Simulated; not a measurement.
# Forms of CdF2: one energy to predict

The calculation used DFT PBE, scalar-relativistic, plane waves, PAW. Settings: cutoff 420 eV, Γ-centred meshes spaced at most about 0.3 Å⁻¹ (2π included), Gaussian smearing. No spin polarisation.

Temperature and zero-point effects are left out. Rows are sorted by volume; energies count from the lowest form computed. Coordination counts F atoms around Cd (those within 1.25 times the shortest such distance or 1.15 times the sum of covalent radii, 1.27 where that leaves under three; the shortest distance is added where it exceeds 1.18 times the sum of covalent radii). The table shows 5 of 8 forms computed.

| row | form | source | atoms | coordination | V (Å³/atom) | gap on mesh (eV) | ΔE (meV/atom) |
| --- | --- | --- | --- | --- | --- | --- | --- |
| 1 | cotunnite type, Pnma | Materials Project | 12 | Cd 7 | 13.0 | 2.81 | 46 |
| 2 | fluorite type, Fm-3m | COD | 3 | Cd 8 from 2.4 Å | 13.7 | 2.92 | 0 |
| 3 | rutile type, P4_2/mnm | invented | 6 | Cd 6 | 16.0 | 2.92 | 0 |
| 4 | 2H molybdenite type, P6_3/mmc | invented | 6 | Cd 6 | 16.4 | 2.46 | 252 |
| 5 | cadmium iodide type, P-3m1 | invented | 3 | Cd 6 | 18.1 | 3.43 | ? |

The cell of row 5:

```xyz
3
Lattice="3.5534 0.0000 0.0000 -1.7767 3.0773 0.0000 0.0000 0.0000 4.9712" Properties=species:S:1:pos:R:3 pbc="T T T"
Cd    0.0000    0.0000    0.0000
F     0.0000    2.0515    0.9949
F     1.7767    1.0258    3.9764
```

Question: Estimate the missing energy, and say where the row ranks.

Answer: 68 meV/atom, which puts it above row 1 and below row 4. Counting F atoms around Cd, row 5 has Cd 6 and the lowest form (row 2) has Cd 8 from 2.4 Å.

The lowest form is a structure that the Crystallography Open Database (COD) lists.

Weakly bound directions are ill-defined at this level, which has no dispersion term (P-3m1, P6_3/mmc), and this can change margins and order among such cells. Kohn–Sham gaps at this level usually fall short of measured ones. Cells relaxed within their symmetry can be saddle points. Some candidate types were left out of the draw beforehand, so a known form may be missing.
